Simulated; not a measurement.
# Structures of BeP2: which is lowest?

Plane-wave DFT with scalar-relativistic PAW potentials, cutoff 420 eV, Γ-centred meshes chosen by cell and gap, Gaussian smearing with energies taken to zero width. Every cell was relaxed (cell and atoms) in a run of its own, within the symmetry of its start. Functional: PBE.

Relaxed structures (starts from databases or built by putting these elements on another compound's sites):
A. P4/nmm, 6 atoms in the computed cell, a = 3.534 Å, c = 7.384 Å; sites (symmetry × multiplicity) Be 4mm × 2, P -4m2 × 2 + 4mm × 2; start: built
B. I4_1/amd, 6 atoms in the computed cell, a = 3.039 Å, c = 22.840 Å; sites (symmetry × multiplicity) Be -4m2 × 4, P 2mm. × 8; start: built

Q: Rank them by energy. Could pressure change the order?

A:
| structure | group | E − E(lowest) (meV/atom) | V (Å³/atom) | gap on mesh (eV) |
| --- | --- | --- | --- | --- |
| A | P4/nmm | 0.0 | 15.37 | 0.00 |
| B | I4_1/amd | 220 | 17.58 | 0.00 |

A is lowest, 220 meV/atom under B. The lowest is also the densest of these, so pressure wouldn't bring one of the others in at first order. Other structures may lie lower than all of these, and vibrations aren't counted.

Time and hardware: of two timed runs behind this (PBE cell relaxation; inputs of 6 atoms), the shorter needed 39 s of wall time and the longer 2.1 min, on one thread of Arm Neoverse V2. Launch command: `dft run input.yaml --threads 1 --pin off --max-ram 2560MiB --backend cpu --events-out ev --progress --plain --runs-dir out`. The hosts were shared, and the program was a development build.
